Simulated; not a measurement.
# MnAl: the cost of one run

Computed with an electronic-structure code (DFT PBE, scalar-relativistic, plane waves, PAW, unless a step's input says otherwise).

2 further runs of the same task are left out: 2 set aside as unsound or not needed.

## Step 1: The structure to begin with

The structure is cubic, space group Pm-3m (No. 221). Conventional cell: a = 2.948 Å, b = 2.948 Å, c = 2.948 Å, α = 90.00°, β = 90.00°, γ = 90.00°. Around Mn (site symmetry m-3m) lie 8 Al at 2.55 Å. Al (site symmetry m-3m) is surrounded by 8 Mn at 2.55 Å.

As a file:

```
CELL_PARAMETERS angstrom
2.94790 0.00000 0.00000
0.00000 2.94790 0.00000
0.00000 0.00000 2.94790
ATOMIC_POSITIONS crystal
Mn 0.50000 0.50000 0.50000
Al 0.00000 0.00000 0.00000
```

The structure comes from the Materials Project (structure only).

## Step 2: Probe: one point at the start

Input file input.yaml:

```yaml
crystal:
  lattice:
    - [2.947898, 0.0, 0.0]
    - [0.0, 2.947898, 0.0]
    - [0.0, 0.0, 2.947898]
  atoms:
    - { symbol: Mn, position: [0.5, 0.5, 0.5], spin: 4.0 }
    - { symbol: Al, position: [0.0, 0.0, 0.0] }
basis:
  ecutwfc: 420
kpoints:
  mp_grid: { grid: [6, 6, 6] }
hamiltonian:
  xc: pbe
scf:
  occupations: { method: gaussian, width: 0.1 }
  lower_state_search: "off"
output:
  forces: true
  stress: true
  eigenvalues: true
  populations: true
magnetization:
  spin_polarized: true
```

On the command line:

```
dft run input.yaml --threads 1 --pin off --max-ram 1228MiB --backend cpu --events-out ev --progress --plain --runs-dir out
```

What time and memory should one allow on 1 thread of an Arm CPU, shared host?

About 2.2 s, with a peak of 0.26 GiB.
